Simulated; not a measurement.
# Structure relaxation of Te₂Se₃

These are results of an electronic-structure code, DFT PBE, scalar-relativistic, plane waves, PAW, not measurements. Cutoff 420 eV, Γ-centred k mesh, Gaussian smearing, no spin polarisation in the final step.

Te₂Se₃ was placed on the sites of a reported Mg3P2 cell (Pn-3m, No. 224), with Te in place of P, Se in place of Mg, at a guessed volume.

```xyz
10
Lattice="6.9160 0.0000 0.0000 0.0000 6.9160 0.0000 0.0000 0.0000 6.9160" Properties=species:S:1:pos:R:3 pbc="T T T"
Te    1.7290    1.7290    1.7290
Te    1.7290    5.1870    5.1870
Te    5.1870    5.1870    1.7290
Te    5.1870    1.7290    5.1870
Se    0.0000    3.4580    3.4580
Se    0.0000    3.4580    0.0000
Se    3.4580    0.0000    3.4580
Se    0.0000    0.0000    3.4580
Se    3.4580    0.0000    0.0000
Se    3.4580    3.4580    0.0000
```

Steps on the 6×6×6 mesh (10 atoms). 4 of 5 steps are shown, and the free energy counts from the last. Trial steps that were taken back and renewals of the plane-wave basis can be among the rows.

```json
{"step": "1", "ΔF (meV/atom)": "9.2", "V (Å³/atom)": "33.08", "P (GPa)": "-1.93"}
{"step": "2", "ΔF (meV/atom)": "3.1", "V (Å³/atom)": "30.79", "P (GPa)": "1.33"}
{"step": "3", "ΔF (meV/atom)": "-0.1", "V (Å³/atom)": "31.68", "P (GPa)": "-0.10"}
{"step": "5", "ΔF (meV/atom)": "0.0", "V (Å³/atom)": "31.62", "P (GPa)": "0.00"}
```

A final relaxation ran on a 6×6×6 mesh. The relaxed crystal, Pn-3m (No. 224):

```cif
data_structure
_symmetry_space_group_name_H-M 'Pn-3m:1'
_symmetry_Int_Tables_number 224
_cell_length_a 6.8126
_cell_length_b 6.8126
_cell_length_c 6.8126
_cell_angle_alpha 90.000
_cell_angle_beta 90.000
_cell_angle_gamma 90.000
_cell_volume 316.19
loop_
_atom_site_label
_atom_site_type_symbol
_atom_site_symmetry_multiplicity
_atom_site_Wyckoff_symbol
_atom_site_fract_x
_atom_site_fract_y
_atom_site_fract_z
_atom_site_occupancy
Te1 Te 4 b 0.25000 0.25000 0.25000 1
Se1 Se 6 d 0.00000 0.50000 0.50000 1
```

```
Volume per atom          : 31.62 Å³
Density                  : 5.17 g/cm³
Energy over the elements : 0.21 eV/atom
Gap on the 6×6×6 mesh    : 0 eV (a metal)
```

The zero of energy is the elements' standard structures at the same level; no fitted shifts are applied.

The final run used a 6×6×6 mesh on its 10-atom cell and 0.10 eV smearing. For metals, differences of a few meV/atom aren't resolved. Spin–orbit coupling is left out.

A structure relaxed within its symmetry needn't be a true minimum.

Cost: 2 runs of about 1.6 core-minutes in all, on Intel Xeon 6975P-C (Granite Rapids) (shared hosts).